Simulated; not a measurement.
Levels of theory for SiC (honeycomb monolayer)

All numbers come from a PAW code. All values are calculated for a non-magnetic cell, which may be hypothetical.

Structure: a free-standing honeycomb monolayer of SiC, at its r2SCAN minimum. In-plane lattice: a = 3.078 Å, b = 3.078 Å, γ = 120.0°; thickness between the outer nuclei 0.00 Å. Si has 3 C at 1.78 Å; C has 3 Si at 1.78 Å.

```xyz
2
Lattice="3.0784 0.0000 0.0000 -1.5392 2.6660 0.0000 0.0000 0.0000 24.6000" Properties=species:S:1:pos:R:3 pbc="T T F"
Si    0.0000    1.7773    8.2000
C     1.5392    0.8887    8.2000
```
Two periodic directions, a and b.

Relaxed lattice by functional, symmetry kept:
```csv
functional,k mesh,a (Å),thickness (Å)
PBE,12×12×1,3.097,0.00
r2SCAN,12×12×1,3.078,0.00
PBEsol,12×12×1,3.085,0.00
LDA,12×12×1,3.067,0.00
HSE06,6×6×1,3.074,0.00
```

Band edges at fixed r2SCAN geometry:
```
 level   k mesh  gap (eV)      kind  edges  least direct gap (eV)
   LDA  12×12×1      2.51  indirect  K → M                   2.56
   PBE  12×12×1      2.58  indirect  K → M                   2.62
r2SCAN  12×12×1      2.87  indirect  K → M                   2.92
 HSE06    6×6×1      3.38  indirect  K → M                   3.46
  PBE0    6×6×1      4.08  indirect  K → M                   4.17
```
PBE: smearing of 0.02 eV; the others have fixed occupations.
Wave cutoffs: 420 eV, 500 eV (r2SCAN). Set aside, since their points miss a band edge that the other levels read or their mesh is too coarse: LC-ωPBE, Hartree-Fock.

HSE06 gives an indirect gap of 3.38 eV, from K to M; the least direct gap is 3.46 eV at K.

r2SCAN covers 36 % of the step from PBE to HSE06. Direct and least gap lie within 0.04 eV at some levels, so the kind of gap isn't settled.

The meshes of the hybrids are coarse, so their gaps aren't converged to the digits shown.

Timing: 10 timed runs behind this (inputs of 2 atoms) took 2.1 to 88 s of wall time each (median 14 s), on 2 threads of AMD EPYC 7R13 (Zen 3), plus one NVIDIA H100 GPU for 7 of the runs. For example: LDA single point, 2.1 s on 2 threads; PBEsol relaxation, 10 s on one NVIDIA H100 GPU, with 2 threads; PBE relaxation, 27 s on one NVIDIA H100 GPU, with 2 threads; HSE06 relaxation, 88 s on one NVIDIA H100 GPU, with 2 threads. The times give a sense of scale, and aren't a controlled comparison. The hosts were shared with other jobs. The program was a development build.
